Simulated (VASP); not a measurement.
Set up this calculation in VASP 6.6.1, as the native input.

| Quantity | Value |
| --- | --- |
| Task | single point |
| Functional | RPBE |
| Dispersion | D3(BJ) |
| Potentials or basis | VASP PAW PBE potentials, release 64 (O, C) |
| Cutoff | 400 eV |
| k mesh | 1 × 1 × 1 |
| Occupations | gaussian, width 0.01 eV |
| Spin | no spin polarisation |
| Further INCAR settings | ALGO = Normal; EDIFF = 1e-06; ISYM = 0 |

The structure of O2C lies in POSCAR:

```
CO2                                     
1.0
   12.1554342666      0.0000000000      0.0000000000
    0.0000000000     12.6554342666      0.0000000000
    0.0000000000      0.0000000000     13.1554342666
  O               C             
     2     1
Selective dynamics
Direct
     0.4862752546000024    0.5649009669999998    0.4370815808999993   F   F   F
     0.5145190010528863    0.4394693769791599    0.5665609947385249   T   T   T
     0.5003978090328378    0.5021838403526742    0.5018258090849687   T   T   T
```

The input as run:

INCAR

```
SYSTEM = CO2
  PREC = Accurate
  ENCUT = 400
  EDIFF = 1E-6
  ISMEAR = 0
  SIGMA = 0.01
  LREAL = .False.
  LASPH = .True.
  NELM = 80
  ALGO = Normal
  ISIF = 2
  LWAVE = .False.
  LCHARG = .False.
  GGA = RP
  IVDW = 12
  ISYM = 0
```

KPOINTS

```
regular mesh
0
Gamma
  1 1 1
  0 0 0
```

Potentials or basis: VASP PAW PBE potentials, release 64 (O, C).

The run is started by

```sh
$ cat potpaw_PBE.64/O/POTCAR potpaw_PBE.64/C/POTCAR > POTCAR
$ mpirun -np 4 vasp_gam > vasp.out
```

It gave:

The largest force is 0.403 eV/Å, the gap between the frontier levels is 7.92 eV and the dispersion energy per atom is -0.055 eV.

Caveat: the standard files for N, O and F lose accuracy on very short bonds; the PAW data sets were made with another functional, which shifts forces and pressure a little.

It took 19 s on 4 MPI ranks on AMD EPYC 9R45 (Zen 5), on a shared host, peak memory 0.36 GiB a rank.
